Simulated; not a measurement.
## BaBiO3 — Bi-209 NMR of the central transition

Cell: a COD entry whose atoms were relaxed with PBE, the cell held.

Space group C2/m (No. 12); a = 10.6206, b = 6.1322, c = 6.1851 Å, β = 125.39°.

```csv
site,Wyckoff,site symmetry,x,y,z
Ba,4i,m,0.2493,0.0000,0.7411
Bi3,2a,2/m,0.0000,0.0000,0.0000
Bi4,2d,2/m,0.5000,0.0000,0.5000
O5,4i,m,0.2593,0.0000,0.1786
O7,8j,1,0.4550,0.7564,0.6949
```

One atom of each set is listed; the run and its k-mesh use a cell of 10 atoms with edges of 6.13, 6.13, 6.19 Å.

Method: Kohn–Sham DFT, r2SCAN, plane waves and PAW, scalar-relativistic, 500 eV cutoff, Γ-centred 9×9×9 k-points, Fermi–Dirac smearing 0.05 eV.

Bi-209 has I = 9/2 and Q = -516.0 mb (Pyykkö 2018); at 28.2 T its Larmor frequency is ν₀ = 196.3 MHz (from the bare nuclear moment; shielding lowers the observed one by a per cent or two). Only the quadrupole interaction is simulated: positions count from each site's isotropic chemical shift, and J coupling is left out, as are shift anisotropy and dipolar coupling, which fast spinning averages.

(1) Give C_Q, η, the quadrupolar product P_Q = |C_Q|(1 + η²/3)^½, the second-order isotropic shift and the breadth of the pattern (fast magic-angle spinning) for each Bi site.

Results:

(1) 

| site | first shell | C_Q (MHz) | η | P_Q (MHz) | δ_QIS (ppm) | breadth (kHz) |
| --- | --- | --- | --- | --- | --- | --- |
| Bi3 | 6 O at 2.28–2.30 Å | 22.6 | 0.16 | 22.7 | -18.5 | 8.13 |
| Bi4 | 6 O at 2.14–2.15 Å | 21.3 | 0.03 | 21.3 | -16.3 | 6.93 |

δ_QIS = −(ν_Q²/30ν₀²)[I(I+1) − 3/4](1 + η²/3) × 10⁶ ppm with ν_Q = 3|C_Q|/[2I(2I−1)]; it falls as 1/B₀² in ppm, and the breadth as 1/B₀ in kHz.

Spin–orbit coupling is left out, which by the program's warning shifts gradients at and beside heavy atoms such as Bi by some per cent, and by up to a factor of two. Newer work puts Q(²⁰⁹Bi) near −420 mb, which would lower these couplings by about a fifth. With a gap of 0.3 eV under a smearing of 0.05 eV the band edges are partly filled, so small gradients can hang on the smearing and the k-mesh.

Hardware: 4 threads of AMD EPYC 9R45 (Zen 5) (x86_64; 16 cores open to the job, memory cap 8.0 GiB, no GPU), a shared host with a load of 0.2 a core. Wall time 23 s, CPU time 84 s, peak memory 2.1 GiB.
